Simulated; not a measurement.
**AgI: a single-point run**

Aim: a sound single-point run of AgI. The structure is shown as the input types it. The cell is built on a prototype (rocksalt) and needn't be the phase found in nature.

Method: density functional or hybrid calculation with the settings of its input, plane waves (as first typed).

3 further runs of the same task are left out: 3 that didn't finish.

## 1. The system as given

Symmetry: Fm-3m, No. 225, cubic system. The conventional cell has a = 6.125 Å, b = 6.125 Å, c = 6.125 Å, α = 90.00°, β = 90.00°, γ = 90.00°. Ag (site symmetry m-3m) is surrounded by 6 I at 3.06 Å. Around I (site symmetry m-3m) lie 6 Ag at 3.06 Å.

As a file:

```
CELL_PARAMETERS angstrom
0.00000 3.06255 3.06255
3.06255 0.00000 3.06255
3.06255 3.06255 0.00000
ATOMIC_POSITIONS crystal
Ag 0.00000 0.00000 0.00000
I 0.50000 0.50000 0.50000
```

## 2. Running it

The input, input.yaml:

```yaml
crystal:
  lattice:
    - [0.0, 3.0625534569, 3.0625534569]
    - [3.0625534569, 0.0, 3.0625534569]
    - [3.0625534569, 3.0625534569, 0.0]
  atoms:
    - { symbol: Ag, position: [0.0, 0.0, 0.0] }
    - { symbol: I, position: [0.5, 0.5, 0.5] }
kpoints:
  mp_grid: { grid: [6, 6, 6] }
hamiltonian:
  xc: r2scan
scf:
  occupations: { method: fixed }
  n_extra_bands: 4
  max_iter: 90
output:
  forces: true
  stress: true
  eigenvalues: true
basis:
  ecutwfc: 80
```

On the command line:

```bash
$ dft run input.yaml --threads 4 --pin off --max-ram 3686MiB --backend cpu --events-out ev --progress --plain --runs-dir out
```

Q: Will this input give a usable result? If not, why, and what should change?

The program finished normally, with warnings (band overlap at count, cutoff below recommended, metallic iterate). It gives a pressure of -193 GPa, which is large.

Look at the input: basis.ecutwfc is 80. The basis cutoff is far too low: the plane waves can't represent the orbitals near the cores. The potentials' recommended cutoff is 500 eV.

Run again and compare: delete basis.ecutwfc (the default then holds).

Time and hardware: of two timed runs behind this (inputs of 2 atoms), the shorter took 1.9 s of wall time and the longer 3.9 s, on 4 threads (processor not recorded). For example: r2SCAN single point, 3.9 s. The program was a development build.
